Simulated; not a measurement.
Consider a crystal of Ga2Te2Pd in space group P-3m1 (No. 164), with Ga on 2c; Te on 2d; Pd on 1a. This trial cell of Ga2Te2Pd was written down by chemical analogy.

Computed with DFT PBE, scalar-relativistic, plane waves, PAW. Cutoff 420 eV, Γ-centred mesh, Gaussian smearing, no spin polarisation.

The zero of energy is the elements' standard structures at the same level; no fitted shifts are applied.

Question: Give the relaxed lattice parameters and positions.

Answer:

Space group P-3m1 (No. 164). a = 4.475 Å, b = 4.475 Å, c = 7.725 Å, α = 90.00°, β = 90.00°, γ = 120.00°
| atom | site | symmetry | x | y | z |
| --- | --- | --- | --- | --- | --- |
| Ga | 2c | 3m. | 0.0000 | 0.0000 | 0.3394 |
| Te | 2d | 3m. | 0.3333 | 0.6667 | 0.1930 |
| Pd | 1a | -3m. | 0.0000 | 0.0000 | 0.0000 |

Ga has 1 Ga at 2.48 Å, 1 Pd at 2.62 Å and 3 Te at 2.82 Å; Te is surrounded by 3 Ga at 2.82 Å and 3 Pd at 2.98 Å; around Pd lie 2 Ga at 2.62 Å and 6 Te at 2.98 Å. Another local minimum with the same sites may exist.

Question: Where does its energy lie, and is it a metal?

Answer: The energy over the elements is −0.17 eV/atom and the gap on the 12×12×4 mesh of the 5-atom cell is 0 eV (a metal).

The last run used Gaussian smearing of 0.10 eV. These runs have no spin–orbit coupling, which can matter for Te. The reference form of Te is held partly by dispersion forces, which this level lacks. Symmetry constrained the relaxation, so the result can be a saddle point. Another cell of the same search, in Cmmm, lies 46 meV/atom lower, so this cell isn't the stable form at this level.

Wall time of the runs with 5 atoms in the input, where recorded: PBE single point, 13 s; PBE cell relaxation (3 runs), 16 to 88 s each. They ran on one thread of Intel Xeon Platinum 8488C (Sapphire Rapids). Launch command: `dft run input.yaml --threads 1 --pin off --max-ram 2560MiB --backend cpu --events-out ev --progress --plain --runs-dir out`. Each time covers all that its run computed. The hosts were shared, so the times are rough. The program was a development build.
